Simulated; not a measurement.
## How far is this CuNi4 from the hull?

All numbers below come from DFT PBE, scalar-relativistic, plane waves, PAW. All cells share a 420 eV cutoff and Γ-centred k meshes spaced at most about 0.3 Å⁻¹ (about 0.25 or finer for metals, 2π included). No spin polarisation.

Energies over the elements count from the elements' standard structures at the same level, with no fitted energy shifts.

Temperature and zero-point effects are left out.

The competitors are the elements and 2 reference phases of this chemical system (from databases or known types: CuNi, CuNi3), relaxed at the same level; other known phases may be missing.

The candidate was reached from: Cu and Ni ordered on fcc sites.

```
Cu Ni
1.0
    -2.79643    2.79643    1.76288
     2.79643   -2.79643    1.76288
     2.79643    2.79643   -1.76288
Cu Ni
1 4
Cartesian
  0.0000 0.0000 0.0000
  1.1076 3.3573 0.0000
  2.2355 1.1076 0.0000
  0.5609 1.6888 1.7629
  1.6888 -0.5609 1.7629
```

Question: Into what would it decompose?

Answer: Its formation energy is 0.058 eV/atom. The lowest competing mixture at this composition is this:

| phase | space group | source | share of atoms | ΔE_f (eV/atom) |
| --- | --- | --- | --- | --- |
| Cu | - | element | 0.2000 | -0.0001 |
| Ni | - | element | 0.8000 | -0.0004 |

The lowest database cells of Cu (-0.0001) and Ni (-0.0004) lie slightly below the reference, hence the non-zero entries.

The mixture lies at 0.000 eV/atom, and the candidate lies 58 meV/atom above it (59 meV/atom from unrounded values). The candidate matches no cell in the subsets of the Crystallography Open Database and the Materials Project at hand. It is metastable at best. Checks: no imaginary mode at Γ (other wave vectors untested).
